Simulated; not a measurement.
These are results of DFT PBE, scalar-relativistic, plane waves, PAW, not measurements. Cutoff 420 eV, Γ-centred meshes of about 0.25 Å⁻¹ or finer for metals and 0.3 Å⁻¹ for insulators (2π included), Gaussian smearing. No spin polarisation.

All energies are static (0 K, no zero-point motion).

Compare these two cells of NbWS5, each relaxed at this level.

A.

```
Nb W S
1.0
     5.99822    0.00000    0.00000
     0.00000    3.20797    0.00000
    -2.96539    0.00000   16.92019
Nb W S
2 2 10
Cartesian
  0.5743 1.6040 12.7043
  3.5735 0.0000 12.7014
  -0.5689 0.0000 6.1049
  5.4200 1.6040 2.3362
  2.5384 1.6040 11.1371
  2.5401 1.6040 14.2665
  -0.4588 0.0000 11.1387
  -0.4603 0.0000 14.2684
  3.6472 1.6040 6.3410
  0.5337 1.6040 7.4967
  0.5911 1.6040 4.6266
  1.2037 0.0000 2.0995
  4.3159 0.0000 0.9454
  4.2602 0.0000 3.8144
```

B.

```
Nb W S
1.0
     6.83733    0.00000    0.00000
     0.00000    4.56795    0.00000
    -0.35593    0.00000   14.16090
Nb W S
2 2 10
Direct
  0.07130 0.75000 0.08139
  0.92870 0.25000 0.91861
  0.09707 0.75000 0.39685
  0.90293 0.25000 0.60315
  0.95607 0.75000 0.25535
  0.40577 0.75000 0.38613
  0.38109 0.75000 0.10715
  0.94103 0.25000 0.09169
  0.02378 0.25000 0.44071
  0.04393 0.25000 0.74465
  0.61891 0.25000 0.89285
  0.59423 0.25000 0.61387
  0.05897 0.75000 0.90831
  0.97622 0.75000 0.55929
```

Task: Which is lower in energy, and by how much?

Result: A is lower, by 138 meV/atom. A has space group Pm (No. 6), 23.3 Å³/atom and no gap on its mesh; B has space group P2_1/m (No. 11), 31.6 Å³/atom and no gap. Counting S atoms around Nb and W (those within 1.25 times the shortest such distance or 1.15 times the sum of covalent radii; a plus sign parts nearer from farther groups), A has Nb 6, W 7 and B has Nb 1+4, W 2+3. In A, Nb on its first site has 6 S at 2.47–2.51 Å; around W on its first site lie 7 S at 2.39–2.57 Å; S on its first site is surrounded by 3 Nb at 2.47–2.51 Å; 11 more sites not described. In B, around Nb lie 1 S at 2.14 Å, 3 S at 2.45–2.46 Å and 1 S at 2.61 Å; W has 2 S at 2.12–2.20 Å and 3 S at 2.42–2.46 Å; S on its first site is surrounded by 1 W at 2.20 Å and 1 Nb at 2.61 Å; 4 more sites not described. Both come from trial cells of a structure search, whose lowest cell (Pmn2_1, 22.0 Å³/atom) lies 138 meV/atom below the lower of the two.

No dispersion correction is applied, so the spacing and binding between layers, chains or molecules are poorly described (Pm, P2_1/m), and this can change margins and order among such cells. These runs have no spin–orbit coupling, which can matter for W. Cells relaxed within their symmetry can be saddle points. Some structure types and database cells were kept out of the candidates from the start, so a known form may be missing.

Cost: 3 of the runs behind this (PBE cell relaxation; inputs of 14 atoms) needed 3 to 19 min of wall time each, on one thread of Intel Xeon 6975P-C (Granite Rapids). Launch command: `dft run input.yaml --threads 1 --pin off --max-ram 2560MiB --backend cpu --events-out ev --progress --plain --runs-dir out`. The hosts were shared with other jobs. The program was a development build.
